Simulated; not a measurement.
**AlB2-type ThSi₂**

The computed numbers are results of PBE with spin–orbit coupling (two-component spinors) in a plane-wave PAW code at 420 eV, 10×10×8 k-mesh, Gaussian smearing of 0.05 eV; PAW files: the program's generated set soft_2.

```
CELL_PARAMETERS angstrom
4.12624 0.00000 0.00000
-2.06312 3.57343 0.00000
0.00000 0.00000 4.15321
ATOMIC_POSITIONS crystal
Th 0.00000 0.00000 0.00000
Si 0.33333 0.66667 0.50000
Si 0.66667 0.33333 0.50000
```

The start was a prototype's sites filled with these elements; the Crystallography Open Database holds the compound in this structure.

Cell and atoms are those of this level's equilibrium.

The cell has space group P6/mmm (read at 0.01 Å). In it the stress is -0.01, -0.01, 0.02, 0.00, 0.00, 0.00 GPa and the largest force component 0.000 eV/Å. Each change below starts from this cell, without further relaxation. Stress is in GPa, positive in compression, in the order xx, yy, zz, yz, xz, xy; energies are counted from the cell above and are free energies with the smearing's entropy, which match forces and stress in a metal.

**Question.** What happens when atom 3 (Si) is moved by 0.02 Å along y?

**Answer.** The energy changes by 1.8 meV per cell, and the force on it along the shift is -0.176 eV/Å (−F/u = 8.82 eV/Å²). Stress: 0.19, -0.17, 0.03, 0.00, 0.00, 0.00.
```tsv
atom	Fx (eV/Å)	Fy	Fz
Th1	0.000	0.049	0.000
Si2	0.000	0.127	0.000
Si3	0.000	-0.176	0.000
```
In a harmonic crystal the energy would rise by −½F·u = ½ × 8.82 × 0.02² eV = 1.8 meV, which matches.

**Question.** What stress follows from an engineering strain of 3 % in zz, atoms carried along?

**Answer.** -1.94, -1.94, -5.28, 0.00, 0.00, 0.00 GPa; the energy changes by 30.9 meV per cell.
The change of the stress over the strain gives a clamped-atom stiffness of about 177 GPa for this component, a secant value that lies under the elastic constant in tension and over it in compression, by several per cent for each per cent of strain.
In a harmonic crystal the energy would rise by V(½Cε² − σ₀ε), with σ₀ the stress of the unstrained cell, = 30.1 meV, which matches.

Time and hardware: 3 timed runs behind this (inputs of 3 atoms) took 9.2 to 52 s of wall time each, on 4 threads of Arm Neoverse V2. Launch command: `dft run input.yaml --threads 4 --pin off --max-ram 8192MiB --backend cpu --events-out ev --progress --plain --runs-dir out`. The hosts were shared, so the times are rough. The program was a development build.
